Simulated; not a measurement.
# YbFe$_{2}$Sb$_{2}$, a cell with some sites substituted

```xyz
5
Lattice="2.1797 3.8044 -0.0429 -2.2723 3.8578 -0.0472 0.0071 -0.0857 7.1358" Properties=species:S:1:pos:R:3 pbc="T T T"
Sb    0.0137    2.5129    1.8135
Sb    0.0599    5.0939    4.9445
Fe    0.0039    2.5363    4.3941
Fe   -0.1811    5.0517    2.6932
Yb    2.1594    3.7574    7.0611
```

The numbers come from plane-wave PAW DFT: PBE, no spin polarisation, 420 eV, 5×5×3 (shifted by 0.5, 0, 0 steps) k points, fermi-dirac occupations (width 0.1 eV). Nothing was relaxed.

(1) Where is the largest force?

(2) Which element gives electrons and which takes them?

(3) What do density and ELF say about some of the short contacts?

(4) Is there a gap?

(5) Is the cell too large or too small?

Origin: a cell with some sites substituted, so it need not be a known compound. Caveats: no spin polarisation, so a magnetic state may lie lower; the k mesh is coarse if the cell is a metal; atoms or cell far from equilibrium; f levels without a U or exact exchange are poorly placed.

Results:

(1) The largest is on Fe4: 2.99 eV/Å, components (0.26, -0.05, -2.98). It makes 169° with the line to a nearest neighbour, Sb2 at 2.26 Å, pointing away from it.

(2) Bader charges in e: Yb +1.38, Fe +0.05, Sb -0.82 to -0.66. In the mean Yb gives up most and Sb takes most.

(3) Sb–Fe at 2.26 Å: least valence density 0.69 e/Å³ and ELF 0.42 there. Fe–Fe at 2.98 Å: least valence density 0.21 e/Å³ and ELF 0.38 there. Yb–Sb at 3.09 Å: least valence density 0.19 e/Å³ and ELF 0.22 there. Both are smooth PAW fields, read partly inside the augmentation spheres.

(4) It is a metal, with about 8.5 states/eV a cell as the mean within 0.25 eV of the Fermi level, mostly Fe d (82 %).

(5) The pressure is -5.8 GPa (compression positive), so with the atoms held at these fractions the cell would first shrink; the forces are large, so a full relaxation may end otherwise. The principal stresses -10.2, -8.2, 1.1 GPa differ, so its shape would change too.

Cost: the run behind this (5 atoms in its input) took 38 s of wall time on 2 threads (processor not recorded). The program was a development build.
